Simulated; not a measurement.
Method: DFT PBE, scalar-relativistic, plane waves, PAW. All cells share a 420 eV cutoff and Γ-centred k meshes spaced at most about 0.3 Å⁻¹ (about 0.25 or finer for metals, 2π included). No spin polarisation.

These are static total energies at zero pressure.

Task: Which of these relaxed structures of Ca3Ge is the lowest in energy?
A.

```xyz
4
Lattice="0.0000 3.9070 3.9070 3.9070 0.0000 3.9070 3.9070 3.9070 0.0000" Properties=species:S:1:pos:R:3 pbc="T T T"
Ca    3.9070    3.9070    3.9070
Ca    1.9535    1.9535    1.9535
Ca    5.8605    5.8605    5.8605
Ge    0.0000    0.0000    0.0000
```

B.

```xyz
4
Lattice="5.4417 0.0000 0.0000 -2.7208 4.7126 0.0000 0.0000 0.0000 5.8201" Properties=species:S:1:pos:R:3 pbc="T T T"
Ca    0.0000    0.0000    2.9101
Ca    0.0000    3.1417    0.0000
Ca    2.7208    1.5709    0.0000
Ge    0.0000    0.0000    0.0000
```

C.

```xyz
4
Lattice="3.6923 0.0000 0.0000 0.0000 3.6923 0.0000 0.0000 0.0000 9.6297" Properties=species:S:1:pos:R:3 pbc="T T T"
Ca    0.0000    0.0000    3.0777
Ca    1.8461    1.8461    0.0000
Ca    0.0000    0.0000    6.5520
Ge    1.8461    1.8461    4.8149
```

Result: C. The next of these, B, lies 127 meV/atom higher. Forms: C P4/mmm; B Li3N type, P6/mmm; A BiF3 (D0_3) type, Fm-3m. Counting Ca atoms around Ge (those within 1.25 times the shortest such distance or 1.15 times the sum of covalent radii; a plus sign parts nearer from farther groups): C has Ge 8; B has Ge 8; A has Ge 8+6. All come from invented guesses. The lowest form computed isn't among them: it has the Cu3Au (L1_2) type, space group Pm-3m (No. 221), 28.9 Å³/atom and lies 25 meV/atom below the best shown.

For metals, differences of a few meV/atom aren't resolved. Cells relaxed within their symmetry can be saddle points. Some candidate types were left out of the draw beforehand, so a known form may be missing.
